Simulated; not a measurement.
Calculated with an electronic-structure code: TaC, settings compared

The input file (plane waves):

```yaml
crystal:
  lattice:
    - [0.0, 2.202968, 2.202968]
    - [2.202968, 0.0, 2.202968]
    - [2.202968, 2.202968, 0.0]
  atoms:
    - { symbol: C, position: [0.0, 0.0, 0.0] }
    - { symbol: Ta, position: [0.5, 0.5, 0.5] }
  symmetry: { tolerance: 0.0003 }
kpoints:
  mp_grid: { grid: [7, 7, 7], shift: [0, 0, 0] }
magnetization:
  spin_polarized: false
scf:
  occupations: { method: fermi_dirac, width: 0.0334 }
hamiltonian:
  pseudopotentials: { kind: paw }
  xc: pbe
basis:
  ecutwfc: 420
output:
  forces: true
  stress: true
  eigenvalues: true
```

The command:

```bash
dft run input.yaml --threads 1 --pin off --max-ram 2560MiB --backend cpu --events-out ev --progress --plain --runs-dir out
```

Origin of the cell: a known structure type with other elements, at an estimated volume, so it need not be a known compound.

Output of this run (shortened):

```
Pseudopotentials: kind: paw
Pseudopotential: C, paw, valence charge 4, recommended cutoff 420 eV (normal), C.paw
Pseudopotential: Ta, paw, valence charge 13, recommended cutoff 420 eV (normal), Ta.paw
Functional definition: PBE
  exchange = pbe_x(kappa = kappa, mu = beta*pi^2/3)
  correlation = pbe_c(beta = beta)
Crystal: 2 atoms, lattice volume = 21.382 Å³
Basis set: ecut = 420 eV, 411 PW (Γ), exchange–correlation on 48×48×48 points (8 copies of the dense FFT grid, shifted against one another)
Bands: 13, of which v1, the nominal top of the filled ones, is band 9 counted from 1 (8 counted from 0)
Symmetry: 48 space group operations
Space group: Fm-3m (ITA 225), of the structure as read, at distance tolerance 8.3e-4 Å
k-points: 20 of 343
[… 4 lines left out …]
Initial density: superposition of atomic densities (neutral atoms: chi_scale 0, normalization atom), corrected by the library's trained network
Functional: x = pbe(κ = 0.804, μ = 0.219515), c = pbe(β = 0.066725)
SCF iter   1: F=—  HF=-10184.339069 eV  Δρ=2.12e-3  dr2=6.19e-4
SCF iter   2: F=—  HF=-10184.339111 eV  Δρ=1.07e-3  dr2=1.22e-4
SCF iter   3: F=—  HF=-10184.339194 eV  Δρ=1.34e-4  dr2=1.92e-6
SCF iter   4: F=—  HF=-10184.339195 eV  Δρ=3.23e-5  dr2=6.65e-8
SCF iter   5: F=-10184.339195 eV  HF=-10184.339195 eV  Δρ=5.74e-6  dr2=2.53e-9
SCF iter   6: F=-10184.339195 eV  HF=-10184.339195 eV  Δρ=3.54e-7  dr2=1.03e-11
SCF 1 converged in 6 iterations: F = -10184.339195 eV  dr2 = 1.03e-11
SCF converged after 6 iterations
Free energy (F): -10184.339195 eV
Harris-Foulkes:  -10184.339195 eV  (|F-HF|=3.64e-12)
Internal energy: -10184.336049 eV  (E = F + TS)
E sigma→0 (E₀):  -10184.337622 eV
Entropy (-TS):   -0.003146 eV (-1.573 meV/atom)
Fermi energy:    20.705982 eV
--- Per-component energies (eV) ---
  E_band       = -52.318261
  E_kinetic    = 459.987106
  E_local      = -532.067428  (includes V_loc(G=0)·N_el)
  E_nonlocal   = 41.545610
  E_hartree    = 182.854985
  E_xc         = -269.047946
  E_vxc        = -266.990726  (∫ρ·V_xc dr)
  E_paw        = -8496.351569  (= ΣΔE_a)
  E_vpaw       = -120.502963  (= ΣTr[D̂ρ^β])
  E_aug_tail   = 0.000203  (compensation charges beyond the density's cutoff)
  E_ewald      = -1571.257010
  E_smearing   = -0.003146  (= −TS)
  Σ components = -10184.339195   (vs F -10184.339195, Δ=0.00e0)
--- Forces (eV/Å), atoms counted from 1 ---
  atom   1  C     -0.000000     0.000000     0.000000
  atom   2  Ta     0.000000     0.000000    -0.000000
  max |Σ_I F_I| component: 0.0 eV/Å
--- Stress (GPa, compression-positive) ---
       16.770158      -0.000000       0.000000
       -0.000000      16.770158       0.000000
        0.000000       0.000000      16.770158
  P = ⅓ Tr σ = 16.7702 GPa (167.702 kbar)
```

The same input was run again with these changes:

1. `basis.ecutrho_ratio` default → 6
2. `kpoints.mp_grid.grid` [7, 7, 7] → [9, 9, 9]
3. `scf.mixing.preconditioner` default → none; `basis.ecutwfc` 420 → "25.7 Ry"; `kpoints.mp_grid.shift` [0, 0, 0] → [0.5, 0.5, 0.5]
4. `hamiltonian.hubbard` default → { sites: [{ species: Ta, l: d, u_eff: 2.0 }], double_counting: amf }; `scf.mixing.algorithm` default → broyden; `scf.mixing.beta` default → 0.3; `scf.mixing.ndim` default → 8

| run | end | SCF iterations | P (GPa) | max force component (eV/Å) | moment (μB) | ΔE(σ→0) (meV/atom) |
| --- | --- | --- | --- | --- | --- | --- |
| base | converged | 6 | 16.77 | 0.000 | – | 0 |
| 1 | converged | 6 | 16.77 | 0.000 | – | 0.00 |
| 2 | converged | 6 | 17.09 | 0.000 | – | 8.55 |
| 3 | converged | 6 | 17.11 | 0.000 | – | 37.44 |
| 4 | converged | 7 | 16.76 | 0.000 | – | – |

Energies are compared only where functional, datasets, charge and starting cell are the same.

Not properties of the system: run 3 (too coarse or loose: `basis.ecutwfc` = "25.7 Ry").

Caveats of the base run: no moments, though an odd count or open d shells may carry them; no spin-orbit coupling, though heavy elements are present; the k mesh is coarse if the cell is a metal.

Run 3: the cutoff lies below the datasets' advice; the k mesh keeps only part of the crystal's symmetry.

Run times: 5 timed runs behind this (inputs of 2 atoms) took 0.26 to 0.77 s of wall time each (median 0.29 s), on one thread of AMD EPYC 9R45 (Zen 5). The hosts were shared, and the program was a development build.
